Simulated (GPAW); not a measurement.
The system is TiSe.

```
Ti Se
1.0
     3.20359    0.00000    0.00000
     0.00000    3.20359    0.00000
     0.00000    0.00000    3.20359
Ti Se
1 1
Direct
  0.00000 0.00000 0.00000
  0.50000 0.50000 0.50000
```

The cell was built by a generator and needn't be a form met in nature.

| Property | Result |
| --- | --- |
| Program | GPAW 26.7.0 |
| Task | relaxation of cell and atoms |
| Functional | PBE |
| Dispersion | D3(BJ)+ATM |
| Potentials or basis | GPAW PAW data sets (gpaw-data 1.2.1) |
| Cutoff | 600 eV |
| Basis | pw |
| k mesh | 8 × 8 × 8 |
| Occupations | fermi-dirac, width 0.05 eV |
| Spin | no spin polarisation |

At the start: pressure -5.2 GPa; volume 16.44 Å³/atom.

Problem. Where does the relaxation end?

Solution. Over 4 steps the energy falls by 9.4 meV/atom and the volume is 15.74 Å³/atom (-4.3 %); space group Pm-3m (No. 221, to 0.05 Å).

The path:
| step | energy change (eV) | largest force (eV/Å) | pressure (GPa) | volume (Å³) |
| --- | --- | --- | --- | --- |
| 1 | 0.0000 | 0.0000 | -5.16 | 32.88 |
| 2 | -0.0092 | 0.0000 | -3.91 | 32.51 |
| 3 | -0.0187 | 0.0000 | 0.23 | 31.42 |
| 4 | -0.0188 | 0.0000 | -0.01 | 31.48 |

Final structure:
```yaml
crystal:
  lattice:
    - [3.15750, 0.00000, 0.00000]
    - [0.00000, 3.15750, 0.00000]
    - [0.00000, 0.00000, 3.15750]
  atoms:
    - { symbol: Ti, position: [0.00000, 0.00000, 0.00000] }
    - { symbol: Se, position: [0.50000, 0.50000, 0.50000] }
```

Caveat: the real-space grid changes only in steps as the cell moves; pairwise dispersion overbinds metals, which lowers pressure and volume.

The GPAW run behind this (2 atoms in its input) needed 37 s (wall time) on one thread of Arm Neoverse V2. The host was shared with other jobs, which can slow a run.
